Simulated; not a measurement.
**Reading a calculation: perovskite-structured CaTiO3**

Level of theory: DFT, PBE, scalar-relativistic, no spin polarisation; plane waves to 420 eV with PAW datasets, Γ-centred 8×8×8 mesh, 0.05 eV Gaussian smearing; PAW files: the program's generated set soft_2.

The compound is reported in the structure type of the start. The ideal cubic cell shuts out tilts of the octahedra, which such structures often take.

The relaxed structure (symmetry read at 0.01 Å). The structure is cubic, space group Pm-3m (No. 221). Conventional cell: a = 3.882 Å, b = 3.882 Å, c = 3.882 Å, α = 90.00°, β = 90.00°, γ = 90.00°. Around Ca (site symmetry m-3m) lie 12 O at 2.75 Å. Ti (site symmetry m-3m) is surrounded by 6 O at 1.94 Å. O (site symmetry 4/mmm) is surrounded by 2 Ti at 1.94 Å. (Shells end 15 % past the nearest neighbour.)

Results at this level of theory:

```
Volume                                                : 11.70 Å³/atom
Band gap                                              : 1.89 eV
Smallest direct gap                                   : 2.35 eV
Bader charges                                         : Ca 1.61; Ti 2.25; O -1.29 e
Formation energy from the elements (0 K, uncorrected) : -3.08 eV/atom
Bulk modulus (Birch–Murnaghan)                        : 176 GPa
Pressure derivative B0′                               : 4.4
Shear modulus (Hill)                                  : 104 GPa
Young's modulus                                       : 260 GPa
Poisson's ratio                                       : 0.25
Elastically stable                                    : yes
```

Formal charges Ca²⁺, Ti⁴⁺, O²⁻ balance and leave closed shells on every ion, so a band insulator is expected, and the gap is 1.89 eV.

It is indirect: 1.89 eV, against 2.35 eV for the smallest direct gap. Within 0.6 eV of the edges the projected states are 99 % O 2p at the top of the valence band and 94 % Ti 3d at the bottom of the conduction band. The lowest excitation takes an electron from O back to Ti, as in polar semiconductors.

Q: What fixes the bond lengths?

A: Shannon's ionic radii give a check on the bond lengths: Ca²⁺ with 12 neighbours 1.34 Å + O²⁻ 1.40 Å = 2.74 Å against a computed mean of 2.75 Å; Ti⁴⁺ with 6 neighbours 0.60 Å + O²⁻ 1.40 Å = 2.00 Å against a computed mean of 1.94 Å. The largest miss is -3 %; bonds shorter than the sum are usual where the bond is partly covalent, as with large, soft anions.

Q: How ionic is it?

A: Bader charges against formal ones: Ca +1.61 (+2), Ti +2.25 (+4), O −1.29 (−2). The cations give up 64 % of the formal charge; Bader charges stay under formal ones because the anions' density reaches into the cations' basins, the more so the higher the formal charge and the softer the anion.

Q: How stiff is it, in energy terms?

A: B0·V0 = 176.3 GPa × 11.70 Å³ = 12.88 eV/atom sets the scale: near the minimum ΔE ≈ ½ B0 V0 x², with x = V/V0 − 1, and a pressure of 1.8 GPa squeezes the volume by about 1 %. At the ends of the curve: x = −5.5 % predicts 19.5 meV/atom and the run gives 21.6; x = +10.0 % predicts 64.2 meV/atom and the run gives 54.1. Compression costs more and expansion less than the parabola says, since the crystal stiffens as it shrinks; B0′ measures that.

Q: Which Debye temperature follows from the elastic moduli?

A: K = 176 GPa and G = 104 GPa (Hill). With a density of 3.859 g/cm³ (mean mass 27.2 u, 11.70 Å³/atom), K = 176.0 and G = 103.9 GPa from the unrounded constants, v_l = √((K + 4G/3)/ρ) = 9030 m/s and v_t = √(G/ρ) = 5190 m/s. The mean [(1/v_l³ + 2/v_t³)/3]^(−1/3) is 5760 m/s, and θ_D = (ħ/k_B)(6π²/V)^(1/3) v_m ≈ 760 K, with V the volume an atom.

Kohn–Sham gaps of semilocal functionals lie under measured ones, often by a third or more.

Wall-clock times with 5 atoms in the input, where recorded: PBE single point (8 runs), 0.52 to 7.8 s each; PBE elastic-constant run, 6 s. They ran on 4 threads of Intel Xeon 6975P-C (Granite Rapids). Launch command: `dft run input.yaml --threads 4 --pin off --max-ram 7168MiB --backend cpu --events-out ev --progress --plain --runs-dir out`. The times give a sense of scale, and aren't a controlled comparison. The hosts were shared, so the times are rough. The program was a development build.
